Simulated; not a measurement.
# B2SbN (ordering on zincblende) by several functionals

All numbers come from an electronic-structure code. Note: simulated data, non-magnetic, for a generated structure that need not be the stable one.

B2SbN, ordered on the zincblende lattice (P-4m2) with 4 atoms a cell, relaxed with r2SCAN. It is tetragonal, P-4m2 (No. 115); conventional cell a = 3.156 Å, c = 4.602 Å, 11.46 Å³ an atom. Around N lie 4 B at 1.78 Å; around B lie 2 N at 1.78 Å and 2 Sb at 2.17 Å; around Sb lie 4 B at 2.17 Å and 4 Sb at 3.16 Å.

```
N B Sb
1.0
     3.15631    0.00000    0.00000
     0.00000    3.15631    0.00000
     0.00000    0.00000    4.60164
N B Sb
1 2 1
Direct
  0.00000 0.00000 0.00000
  0.00000 0.50000 0.82266
  0.50000 0.00000 0.17734
  0.50000 0.50000 0.50000
```

Band edges at fixed r2SCAN geometry:

| level | k mesh | gap (eV) | kind | edges | least direct gap (eV) | rough cost |
| --- | --- | --- | --- | --- | --- | --- |
| PBE | 8×8×6 | none (overlap 0.57) | – | – | – | 6 core-seconds |
| PBE+SOC | 8×8×6 | none (overlap 0.41) | – | – | – | 20 core-seconds |
| r2SCAN | 8×8×6 | none (overlap 0.46) | – | – | – | 9 core-seconds |

All runs use a smearing of 0.02 eV.
Wave cutoffs: 420 eV, 500 eV (r2SCAN).
Points off the special ones are mesh points or PBE's searched band edges, reused at the other levels.
Costs come from shared machines and give only the order; PBE's includes the band path.

With r2SCAN the bands overlap by 0.46 eV (counted from 1, band 13 peaks at Γ and band 14 bottoms out at Γ–Z (0.50 of the way from Γ)): no gap. With PBE+SOC the bands overlap by 0.41 eV (counted from 1, band 26 peaks at Γ and band 27 bottoms out at Γ–Z (0.50 of the way from Γ)): no gap.

No level opens a gap, but no hybrid is among them, and semilocal functionals can close a real gap.

Only the levels marked +SOC include spin-orbit coupling.

Overlapping bands make a metal at that level, for which these meshes are coarse; small forces, stresses and energy differences are uncertain.
